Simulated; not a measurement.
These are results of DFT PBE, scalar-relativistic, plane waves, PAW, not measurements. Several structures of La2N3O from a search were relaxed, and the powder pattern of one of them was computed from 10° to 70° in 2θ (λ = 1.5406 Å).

Cu Kα1 powder pattern (kinematic, no thermal factors).
2θ (°) (relative intensity): 12.82 (100), 20.91 (31), 21.05 (33), 22.18 (7), 23.31 (19), 25.81 (2), 27.72 (37), 27.90 (54), 28.05 (36), 29.71 (26), 29.75 (25), 30.58 (50), 31.59 (13), 31.75 (12), 33.18 (6), 33.41 (5), 37.66 (13), 38.15 (9), 38.23 (3), 38.54 (3), 38.57 (8), 39.14 (17), 40.55 (26), 40.94 (8), 41.09 (4), 41.28 (8), 42.55 (6), 42.86 (5), 44.46 (16), 45.25 (10), 46.75 (1), 47.20 (3), 47.39 (3), 47.65 (2), 47.98 (11), 48.38 (11), 49.77 (10), 50.12 (10), 50.16 (5), 50.27 (5), 50.38 (1), 50.85 (1), 51.39 (9), 51.41 (11), 51.58 (7), 51.73 (8), 51.80 (9), 51.85 (11), 53.05 (3), 54.29 (2), 54.80 (6), 55.03 (6), 56.25 (4), 56.82 (4), 57.26 (6), 57.47 (3), 57.66 (4), 57.73 (3), 58.00 (6), 58.79 (2), 59.43 (1), 59.78 (4), 60.24 (4), 61.69 (6), 61.78 (6), 62.29 (4), 62.44 (3), 62.45 (1), 62.76 (3), 62.96 (1), 63.13 (2), 63.66 (5), 63.71 (3), 63.95 (5), 64.19 (2), 64.47 (5), 65.95 (3), 66.46 (3), 67.08 (4), 67.14 (3), 67.20 (3), 67.94 (3), 68.11 (2), 68.38 (1), 68.40 (2), 69.29 (1)

Question: Which structure gives it?
A.

```cif
data_structure
_symmetry_space_group_name_H-M 'P1'
_symmetry_Int_Tables_number 1
_cell_length_a 4.0889
_cell_length_b 4.4456
_cell_length_c 7.3626
_cell_angle_alpha 106.915
_cell_angle_beta 101.127
_cell_angle_gamma 90.011
_cell_volume 125.41
loop_
_atom_site_label
_atom_site_type_symbol
_atom_site_symmetry_multiplicity
_atom_site_Wyckoff_symbol
_atom_site_fract_x
_atom_site_fract_y
_atom_site_fract_z
_atom_site_occupancy
La1 La 1 a 0.97299 0.13550 0.83964 1
La2 La 1 a 0.35909 0.48491 0.52829 1
N1 N 1 a 0.53654 0.28758 0.13655 1
N2 N 1 a 0.79638 0.34175 0.24289 1
N3 N 1 a 0.40415 0.04670 0.65578 1
O1 O 1 a 0.93085 0.57856 0.72186 1
```

B.

```cif
data_structure
_symmetry_space_group_name_H-M 'P3m1'
_symmetry_Int_Tables_number 156
_cell_length_a 4.0460
_cell_length_b 4.0460
_cell_length_c 8.0139
_cell_angle_alpha 90.000
_cell_angle_beta 90.000
_cell_angle_gamma 120.000
_cell_volume 113.61
loop_
_atom_site_label
_atom_site_type_symbol
_atom_site_symmetry_multiplicity
_atom_site_Wyckoff_symbol
_atom_site_fract_x
_atom_site_fract_y
_atom_site_fract_z
_atom_site_occupancy
La1 La 1 b 0.33333 0.66667 0.31763 1
La2 La 1 c 0.66667 0.33333 0.67879 1
N1 N 1 a 0.00000 0.00000 0.06571 1
N2 N 1 a 0.00000 0.00000 0.91873 1
N3 N 1 c 0.66667 0.33333 0.39035 1
O1 O 1 b 0.33333 0.66667 0.62879 1
```

C.

```cif
data_structure
_symmetry_space_group_name_H-M 'I-4m2'
_symmetry_Int_Tables_number 119
_cell_length_a 4.1067
_cell_length_b 4.1067
_cell_length_c 14.9108
_cell_angle_alpha 90.000
_cell_angle_beta 90.000
_cell_angle_gamma 90.000
_cell_volume 251.46
loop_
_atom_site_label
_atom_site_type_symbol
_atom_site_symmetry_multiplicity
_atom_site_Wyckoff_symbol
_atom_site_fract_x
_atom_site_fract_y
_atom_site_fract_z
_atom_site_occupancy
La1 La 4 e 0.00000 0.00000 0.32650 1
N1 N 4 e 0.00000 0.00000 0.03934 1
N2 N 2 c 0.00000 0.50000 0.25000 1
O1 O 2 d 0.50000 0.00000 0.25000 1
```

Answer: A. Its strongest line, at 2θ = 12.82°, has d = λ/(2 sin θ) = 6.899 Å and is the (0 0 1) reflection of the conventional P1 cell with a = 4.089 Å, b = 4.446 Å, c = 7.363 Å, α = 106.9°, β = 101.1°, γ = 90.0°. The others have their strongest lines at 27.8° (P3m1); 28.2° (I-4m2). In energy it is the lowest of those shown.

These are computed cells and needn't be stable.

Run times: 3 of the runs behind this (PBE cell relaxation; inputs of 6 atoms) took 6.3 to 16 min of wall time each, on one thread of Arm Neoverse V1. Launch command: `dft run input.yaml --threads 1 --pin off --max-ram 2560MiB --backend cpu --events-out ev --progress --plain --runs-dir out`. The hosts were shared, and the program was a development build.
